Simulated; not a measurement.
Theory: DFT PBE, scalar-relativistic, plane waves, PAW, and for the lanthanide a 4f-in-core norm-conserving potential. Settings: cutoff 660 eV, Γ-centred meshes spaced at most about 0.3 Å⁻¹, and about 0.25 Å⁻¹ or finer for metals (2π included), Gaussian smearing. No spin polarisation.

Temperature and zero-point effects are left out.

Question: Which of these relaxed structures of PrS₂ is the lowest in energy?
A.

```cif
data_structure
_symmetry_space_group_name_H-M 'P4/nmm:1'
_symmetry_Int_Tables_number 129
_cell_length_a 4.0046
_cell_length_b 4.0046
_cell_length_c 8.2982
_cell_angle_alpha 90.000
_cell_angle_beta 90.000
_cell_angle_gamma 90.000
_cell_volume 133.08
loop_
_atom_site_label
_atom_site_type_symbol
_atom_site_symmetry_multiplicity
_atom_site_Wyckoff_symbol
_atom_site_fract_x
_atom_site_fract_y
_atom_site_fract_z
_atom_site_occupancy
Pr1 Pr 2 c 0.50000 0.00000 0.27385 1
S1 S 2 c 0.50000 0.00000 0.63319 1
S2 S 2 a 0.00000 0.00000 0.00000 1
```

B.

```cif
data_structure
_symmetry_space_group_name_H-M 'Cmmm'
_symmetry_Int_Tables_number 65
_cell_length_a 5.5315
_cell_length_b 7.1371
_cell_length_c 3.7972
_cell_angle_alpha 90.000
_cell_angle_beta 90.000
_cell_angle_gamma 90.000
_cell_volume 149.91
loop_
_atom_site_label
_atom_site_type_symbol
_atom_site_symmetry_multiplicity
_atom_site_Wyckoff_symbol
_atom_site_fract_x
_atom_site_fract_y
_atom_site_fract_z
_atom_site_occupancy
Pr1 Pr 2 b 0.50000 0.00000 0.00000 1
S1 S 4 f 0.25000 0.25000 0.50000 1
```

C.

```cif
data_structure
_symmetry_space_group_name_H-M 'P2_1/c'
_symmetry_Int_Tables_number 14
_cell_length_a 8.2115
_cell_length_b 4.0824
_cell_length_c 8.1250
_cell_angle_alpha 90.000
_cell_angle_beta 90.081
_cell_angle_gamma 90.000
_cell_volume 272.37
loop_
_atom_site_label
_atom_site_type_symbol
_atom_site_symmetry_multiplicity
_atom_site_Wyckoff_symbol
_atom_site_fract_x
_atom_site_fract_y
_atom_site_fract_z
_atom_site_occupancy
Pr1 Pr 4 e 0.22419 0.28897 0.87089 1
S1 S 4 e 0.86710 0.26069 0.87450 1
S2 S 4 e 0.49737 0.65507 0.39227 1
```

Answer: C. The next of these, A, lies 76 meV/atom higher. Forms: C P2_1/c; A P4/nmm; B Cmmm. Counting S atoms around Pr (those within 1.25 times the shortest such distance or 1.15 times the sum of covalent radii, 1.27 where that leaves under three): C has Pr 9; A has Pr 9; B has Pr 8. C holds S–S pairs (shortest 2.16 Å) (bonds between like non-metal atoms; other contacts aren't counted). Origin: A and B, invented; C, reached from a cell as deposited in COD, among other starts.

In Cmmm an odd number of valence electrons (the lanthanide is held trivalent, its 4f shell in the core) allows no gap without spin; another valence of the lanthanide, a larger cell or a magnetic state could open one. Cells relaxed within their symmetry can be saddle points. Some structure types and database cells were kept out of the candidates from the start, so a known form may be missing.

The lanthanide is trivalent by construction, without f bands, f moments or other valences.
